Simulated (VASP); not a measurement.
# SiS2 (P-3m1) in VASP: a series of runs

One crystal, SiS2, is run at these levels: PBE, HSE06; tasks: single point.

All numbers are computed with VASP 6.6.1; they aren't measurements. Logs are shortened: lines on timing, memory, paths and dates and some standing lists are left out, and cuts for length are marked.

## Step 1: The crystal as given

It takes space group P-3m1 (No. 164, trigonal). The conventional cell has a = 3.281 Å, b = 3.281 Å, c = 5.893 Å, α = 90.00°, β = 90.00°, γ = 120.00°. Si (site symmetry -3m) has 6 S at 2.31 Å as nearest neighbours. Around S (site symmetry 3m) lie 3 Si at 2.31 Å.

The cell was built by a generator and needn't be a form met in nature.

## Step 2: Single point, PBE

The input, INCAR:

```
SYSTEM = SiS2
PREC     = Accurate       ! precision mode
ENCUT    = 520            ! plane-wave cutoff, eV
EDIFF    = 1E-6           ! SCF threshold, eV
ISMEAR   = 0              ! smearing method
SIGMA    = 0.01           ! smearing width, eV
LREAL    = .False.        ! projectors in reciprocal space
LASPH    = .True.         ! aspherical terms in the spheres
NELM     = 100            ! most SCF steps
ALGO     = Normal         ! electronic algorithm
ISIF     = 2              ! what is computed and relaxed
LWAVE    = .False.        ! write WAVECAR
LCHARG   = .False.        ! write CHGCAR
GGA      = PE             ! functional
NBANDS   = 15             ! bands
```

The input, KPOINTS:

```
regular mesh
0
Gamma
  6 6 4
  0 0 0
```

The input, POSCAR:

```
SiS2
1.0
    3.2811377179      0.0000000000      0.0000000000
   -1.6405688589      2.8415486170      0.0000000000
    0.0000000000      0.0000000000      5.8925371355
Si S
1 2
Direct
    0.0000000000      0.0000000000      0.0000000000
    0.3333333333      0.6666666667      0.2228893843
    0.6666666667      0.3333333333      0.7771106157
```

Potentials or basis: VASP PAW PBE potentials, release 64 (Si, S).

The run is started by

```sh
cat potpaw_PBE.64/Si/POTCAR potpaw_PBE.64/S/POTCAR > POTCAR
mpirun -np 1 vasp_std > vasp.out
```

OUTCAR:

```text
SYSTEM = SiS2
   PREC = Accurate
   ENCUT = 520
   EDIFF = 1E-6
   ISMEAR = 0
   LREAL = .False.
   LASPH = .True.
   NELM = 100
   ISIF = 2
   GGA = PE

 ion  position               nearest neighbor table
   1  0.000  0.000  0.000-   2 2.31   3 2.31   2 2.31   3 2.31   3 2.31   2 2.31
   2  0.333  0.667  0.223-   1 2.31   1 2.31   1 2.31
   3  0.667  0.333  0.777-   1 2.31   1 2.31   1 2.31

  LATTYP: Found a hexagonal cell.
 ALAT       =     3.2811377179
 C/A-ratio  =     1.7958822951

  Lattice vectors:

 A1 = (   3.2811377179,   0.0000000000,   0.0000000000)
 A2 = (  -1.6405688589,   2.8415486170,   0.0000000000)
 A3 = (   0.0000000000,   0.0000000000,   5.8925371355)

Analysis of symmetry for initial positions (statically):
=====================================================================
 Subroutine PRICEL returns:
 Original cell was already a primitive cell.

 Routine SETGRP: Setting up the symmetry group for a
 hexagonal supercell.

 Subroutine GETGRP returns: Found 12 space group operations
 (whereof 12 operations were pure point group operations)
 out of a pool of 24 trial point group operations.

The static configuration has the point symmetry D_3d.

Analysis of symmetry for dynamics (positions and initial velocities):
=====================================================================
 Subroutine PRICEL returns:
 Original cell was already a primitive cell.

 Routine SETGRP: Setting up the symmetry group for a
 hexagonal supercell.

 Subroutine GETGRP returns: Found 12 space group operations
 (whereof 12 operations were pure point group operations)
 out of a pool of 24 trial point group operations.

The dynamic configuration has the point symmetry D_3d.

 Subroutine INISYM returns: Found 12 space group operations
 (whereof 12 operations are pure point group operations),
 and found     1 'primitive' translations

----------------------------------------------------------------------------------------

                                     Primitive cell

  volume of cell :      54.9391

  direct lattice vectors                    reciprocal lattice vectors
     3.281137718  0.000000000  0.000000000     0.304772334  0.175960389  0.000000000
    -1.640568859  2.841548617  0.000000000     0.000000000  0.351920778  0.000000000
     0.000000000  0.000000000  5.892537135     0.000000000  0.000000000  0.169706185

  length of vectors
     3.281137718  3.281137718  5.892537135     0.351920778  0.351920778  0.169706185

  position of ions in fractional coordinates (direct lattice)
     0.000000000  0.000000000  0.000000000
     0.333333333  0.666666667  0.222889384
     0.666666667  0.333333333  0.777110616

  ion indices of the primitive-cell ions
   primitive index   ion index
                 1           1
                 2           2
                 3           3

----------------------------------------------------------------------------------------

 KPOINTS: regular mesh

Automatic generation of k-mesh.
 Grid dimensions read from file:
 generate k-points for:    6    6    4

 Generating k-lattice:

  Cartesian coordinates                     Fractional coordinates (reciprocal lattice)
     0.050795389  0.029326731  0.000000000     0.166666667 -0.000000000  0.000000000
     0.000000000  0.058653463  0.000000000     0.000000000  0.166666667  0.000000000
     0.000000000  0.000000000  0.042426546     0.000000000  0.000000000  0.250000000

  Length of vectors
     0.058653463  0.058653463  0.042426546

  Shift w.r.t. Gamma in fractional coordinates (k-lattice)
     0.000000000  0.000000000  0.000000000

 Subroutine IBZKPT returns following result:
 ===========================================

 Found     24 irreducible k-points:

 Following reciprocal coordinates:
            Coordinates               Weight
  0.000000  0.000000  0.000000      1.000000
  0.166667  0.000000  0.000000      6.000000
  0.333333  0.000000  0.000000      6.000000
  0.500000  0.000000  0.000000      3.000000
  0.166667  0.166667  0.000000      6.000000
  0.333333  0.166667  0.000000     12.000000
[... 16 lines left out ...]
  0.333333  0.166667  0.500000     12.000000
  0.333333  0.333333  0.500000      2.000000
   k-points           NKPTS =     24   k-points in BZ     NKDIM =     24   number of bands    NBANDS=     15
   number of dos      NEDOS =    301   number of ions     NIONS =      3
   total plane-waves  NPLWV =  27648
   dimension x,y,z NGX =    24 NGY =   24 NGZ =   48
   dimension x,y,z NGXF=    48 NGYF=   48 NGZF=   96
   ions per type =               1   2
   NGX,Y,Z   is equivalent  to a cutoff of  12.16, 12.16, 13.54 a.u.
   NGXF,Y,Z  is equivalent  to a cutoff of  24.32, 24.32, 27.08 a.u.
 SYSTEM =  SiS2
   PREC   = accura    normal or accurate (medium, high low for compatibility)
   ISTART =      0    job   : 0-new  1-cont  2-samecut
   ICHARG =      2    charge: 1-file 2-atom 10-const
   ISPIN  =      1    spin polarized calculation?
   LNONCOLLINEAR =      F non collinear calculations
   LSORBIT =      F    spin-orbit coupling
   LASPH  =      T    aspherical Exc in radial PAW
   ENCUT  =  520.0 eV  38.22 Ry    6.18 a.u.   6.10  6.10 10.96*2*pi/ulx,y,z
   NELM   =    100;   NELMIN=  2; NELMDL= -5     # of ELM steps
   EDIFF  = 0.1E-05   stopping-criterion for ELM
   LREAL  =      F    real-space projection
   EDIFFG = 0.1E-04   stopping-criterion for IOM
   NSW    =      0    number of steps for IOM
   IBRION =     -1    ionic relax: 0-MD 1-quasi-New 2-CG
   NFREE  =      0    steps in history (QN), initial steepest desc. (CG)
   ISIF   =      2    stress and relaxation
   ISYM   =      2    0-nonsym 1-usesym 2-fastsym
   POTIM  = 0.5000    time-step for ionic-motion
   TEBEG  =    0.0;   TEEND  =   0.0 temperature during run
   PSTRESS=    0.0 pullay stress
   NELECT =      16.0000    total number of electrons
   NUPDOWN=      -1.0000    fix difference up-down
   EMIN   =  10.00;   EMAX   =-10.00  energy-range for DOS
   EFERMI =   0.00;   METHOD = LEGACY
   ISMEAR =     0;   SIGMA  =   0.01  broadening in eV -4-tet -1-fermi 0-gaus
   EFERMI_NEDOS =   21; number of points for ismear=-14 and -15
   IALGO  =     38    algorithm
   IMIX   =      4    mixing-type and parameters
     AMIX     =   0.40;   BMIX     =  1.00
     AMIX_MAG =   1.60;   BMIX_MAG =  1.00
  volume/ion in A,a.u.               =      18.31       123.58
  Fermi-wavevector in a.u.,A,eV,Ry     =   1.085144  2.050626 16.021382  1.177538
  Thomas-Fermi vector in A             =   2.221251
   LORBIT       =      0    0 simple, 1 ext, 2 COOP (PROOUT), +10 PAW based schemes
   GGA     = PE    functional components
   LHFCALC =     F    Hartree Fock is set to
   AEXX    =    0.0000 exact exchange contribution
   IVDW    =     0    specifies the selected vdW correction
   LEPSILON=     F    determine dielectric tensor
   LRPA    =     F    only Hartree local field effects (RPA)
 non-spin polarized calculation
 Gauss-broadening in eV      SIGMA  =   0.01
  energy-cutoff  :      520.00
  volume of cell :       54.94
 maximum number of plane-waves:      1506
   NGX = 13   NGY = 13   NGZ = 21

 number of electron      15.9999996 magnetization

 Free energy of the ion-electron system (eV)
  ---------------------------------------------------
  ext. energy  EPLUGINS =         0.00000000
  ---------------------------------------------------
  free energy    TOTEN  =       -15.27448834 eV

  energy without entropy =      -15.27448834  energy(sigma->0) =      -15.27448834

 E-fermi :   5.0681     XC(G=0):  -9.7447

 val. band max:        4.9740642874   @ k =   0.1667   0.0000   0.0000
 cond. band min:       6.3659892408   @ k =   0.5000   0.0000   0.2500
 fundamental gap:      1.3919249534
 Fermi energy:         5.0680755943

 k-point     1 :       0.0000    0.0000    0.0000
  band No.  band energies     occupation
      1     -10.4322      2.00000
      2      -7.6199      2.00000
      3      -1.0448      2.00000
      4       4.4669      2.00000
      5       4.4669      2.00000
      6       4.5752      2.00000
      7       4.5752      2.00000
      8       4.8183      2.00000
      9       8.8118      0.00000
     10       9.5365      0.00000
     11      10.2746      0.00000
     12      10.2746      0.00000
     13      12.2753      0.00000
     14      13.4277      0.00000
     15      13.4277      0.00000

 k-point     2 :       0.1667    0.0000    0.0000
  band No.  band energies     occupation
      1     -10.0172      2.00000
      2      -7.3449      2.00000
      3      -0.8095      2.00000
      4       1.8136      2.00000
      5       3.2846      2.00000
      6       3.3659      2.00000
      7       4.7851      2.00000
      8       4.9741      2.00000
      9       8.7191      0.00000
     10      10.5156      0.00000
     11      10.9702      0.00000
     12      11.5363      0.00000
     13      12.3685      0.00000
     14      13.3781      0.00000
     15      14.3008      0.00000

 k-point     3 :       0.3333    0.0000    0.0000
  band No.  band energies     occupation
      1      -8.8509      2.00000
      2      -6.7995      2.00000
      3      -1.6964      2.00000
      4      -0.0004      2.00000
      5       1.6615      2.00000
      6       2.2711      2.00000
      7       4.4009      2.00000
      8       4.6274      2.00000
      9       7.0628      0.00000
     10      10.3762      0.00000
     11      11.0063      0.00000
     12      11.7206      0.00000
     13      13.0034      0.00000
     14      15.0993      0.00000
     15      15.9367      0.00000
[... 343 lines left out ...]
 k-point    23 :       0.3333    0.1667    0.5000
  band No.  band energies     occupation
      1      -7.8030      2.00000
      2      -6.7338      2.00000
      3      -2.6264      2.00000
      4      -0.5768      2.00000
      5       0.7677      2.00000
      6       1.9914      2.00000
      7       3.7688      2.00000
      8       4.3104      2.00000
      9       8.0270      0.00000
     10      10.5158      0.00000
     11      11.3437      0.00000
     12      11.6887      0.00000
     13      12.1516      0.00000
     14      14.4060      0.00000
     15      15.5960      0.00000

 k-point    24 :       0.3333    0.3333    0.5000
  band No.  band energies     occupation
      1      -6.8762      2.00000
      2      -6.8762      2.00000
      3      -3.1885      2.00000
      4      -0.0824      2.00000
      5      -0.0824      2.00000
      6       0.4616      2.00000
      7       4.2165      2.00000
      8       4.2165      2.00000
      9       8.6402      0.00000
     10      10.8825      0.00000
     11      10.8825      0.00000
     12      12.2338      0.00000
     13      14.4507      0.00000
     14      14.6818      0.00000
     15      14.6818      0.00000

------------------------ aborting loop because EDIFF is reached ----------------------------------------

  FORCE on cell =-STRESS in cart. coord.  units (eV):
  Direction    XX          YY          ZZ          XY          YZ          ZX
  --------------------------------------------------------------------------------------
  -------------------------------------------------------------------------------------
  Total        0.7253143      0.7253143      0.9351994      0.0000000      0.0000000     -0.0000000
  in kB       21.1521708     21.1521708     27.2730020      0.0000000      0.0000000     -0.0000000
  external PRESSURE =      23.1924479 kB  Pullay stress =       0.0000000 kB

 VOLUME and BASIS-vectors are now :
 -----------------------------------------------------------------------------
  energy-cutoff  :      520.00
  volume of cell :       54.94
      direct lattice vectors                 reciprocal lattice vectors
     3.281137718  0.000000000  0.000000000     0.304772334  0.175960389  0.000000000
    -1.640568859  2.841548617  0.000000000     0.000000000  0.351920778  0.000000000
     0.000000000  0.000000000  5.892537135     0.000000000  0.000000000  0.169706185

 POSITION                                       TOTAL-FORCE (eV/Angst)
 -----------------------------------------------------------------------------------
      0.00000      0.00000      0.00000         0.000000      0.000000      0.000000
     -0.00000      1.89437      1.31338        -0.000000     -0.000000      0.102264
      1.64057      0.94718      4.57915        -0.000000      0.000000     -0.102264
 -----------------------------------------------------------------------------------
    total drift:                               -0.000000      0.000000     -0.000000

  FREE ENERGIE OF THE ION-ELECTRON SYSTEM (eV)
  ---------------------------------------------------
  free  energy   TOTEN  =       -15.2744883353 eV

  energy  without entropy=      -15.2744883353  energy(sigma->0) =      -15.27448834
```

Run time: 9.9 s. Hardware: 1 thread of AMD EPYC 9R45 (Zen 5), shared host; peak memory 0.13 GiB.

What came out:

| Property | Result |
| --- | --- |
| Free energy | -15.2745 eV |
| Pressure | 2.3 GPa |
| Largest force | 0.102 eV/Å |
| Band gap on the k mesh | 1.39 eV, indirect (least direct gap 1.96 eV) |

Forces on the atoms (eV/Å):
```
Si   0.000  0.000  0.000
S    0.000  0.000  0.102
S    0.000  0.000 -0.102
```

Stress tensor (GPa, compression positive):
```
2.12 0.00 0.00
0.00 2.12 0.00
0.00 0.00 2.73
```

Levels at points of the mesh, in eV from the valence-band top:
```
           k point  band 4  band 5  band 6  band 7  band 8  band 9  band 10  band 11  band 12  band 13
(0.00, 0.00, 0.00)   -0.51   -0.51   -0.40   -0.40   -0.16    3.84     4.56     5.30     5.30     7.30
(0.50, 0.00, 0.00)   -5.71   -3.07   -2.97   -1.25   -0.56    1.40     5.02     5.59     6.75     8.14
(0.00, 0.00, 0.50)   -2.00   -0.46   -0.46   -0.42   -0.42    4.31     4.60     5.15     5.15     8.29
(0.50, 0.00, 0.50)   -5.95   -3.01   -2.25   -1.10   -0.71    1.50     5.19     5.22     5.78     7.33
```

Caveat: this functional lacks dispersion, which binds the layers, so the pressure and a relaxed spacing across them are unreliable.

(Continued in part 2 of 2.)
